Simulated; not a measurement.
Theory: DFT PBE, scalar-relativistic, plane waves, PAW, and for the lanthanide a 4f-in-core norm-conserving potential. All cells share a 690 eV cutoff and Γ-centred k meshes spaced at most about 0.3 Å⁻¹ (about 0.25 or finer for metals, 2π included). No spin polarisation.

These are static total energies at zero pressure.

Two forms of HoHgBr4 were relaxed alike.

A.

```xyz
6
Lattice="0.0000 4.4366 4.4366 4.4366 0.0000 4.4366 4.4366 4.4366 0.0000" Properties=species:S:1:pos:R:3 pbc="T T T"
Ho    0.0000    0.0000    0.0000
Hg    6.6550    6.6550    6.6550
Br    5.5511    5.5511    3.3222
Br    3.3222    3.3222    3.3222
Br    5.5511    3.3222    5.5511
Br    3.3222    5.5511    5.5511
```

B.

```xyz
6
Lattice="5.7822 0.0000 0.0000 -2.8911 5.0075 0.0000 0.0000 0.0000 6.6912" Properties=species:S:1:pos:R:3 pbc="T T T"
Ho    2.8911    1.6692    0.0000
Hg    0.0000    0.0000    0.0000
Br    0.0000    3.3383    0.0000
Br    1.4427    4.1713    3.3456
Br   -1.4427    4.1713    3.3456
Br    0.0000    1.6724    3.3456
```

Question: Which form is favoured at zero pressure, and by what margin per atom?

Answer: A is lower, by 8 meV/atom. A has space group F-43m (No. 216), 29.1 Å³/atom and no gap on its mesh; B has space group P-6m2 (No. 187), 32.3 Å³/atom and no gap. Counting Br atoms around Hg and Ho (those within 1.25 times the shortest such distance or 1.15 times the sum of covalent radii, 1.27 where that leaves under three; a plus sign parts nearer from farther groups; the shortest distance is added where it exceeds 1.18 times the sum of covalent radii), A has Ho 12, Hg 12 from 3.7 Å and B has Ho 3, Hg 3+6 from 3.3 Å. The denser one is the lower, and pressure would at first widen the difference. In A, Ho is surrounded by 12 Br at 3.68 Å and 4 Hg at 3.84 Å; Hg has 12 Br at 3.68 Å and 4 Ho at 3.84 Å; Br is surrounded by 6 Br at 3.12–3.15 Å, 3 Ho at 3.68 Å and 3 Hg at 3.68 Å. In B, Ho has 3 Br at 3.34 Å and 3 Hg at 3.34 Å; around Hg lie 3 Br at 3.34 Å, 3 Ho at 3.34 Å and 6 Br at 3.74 Å; around Br on a site of symmetry -6m2 lie 3 Ho at 3.34 Å, 3 Hg at 3.34 Å and 6 Br at 3.74 Å; 1 more site not described. Both come from invented guesses.

The k mesh leaves some 4 meV/atom of noise in the energy of each metallic cell. Weakly bound directions are ill-defined at this level, which has no dispersion term (P-6m2), and this can change margins and order among such cells. These runs have no spin–orbit coupling, which can matter for Hg. In F-43m, P-6m2 an odd number of valence electrons (the lanthanide is held trivalent, its 4f shell in the core) allows no gap without spin; another valence of the lanthanide, a larger cell or a magnetic state could open one. Cells relaxed within their symmetry can be saddle points.

The lanthanide is trivalent by construction, without f bands, f moments or other valences.
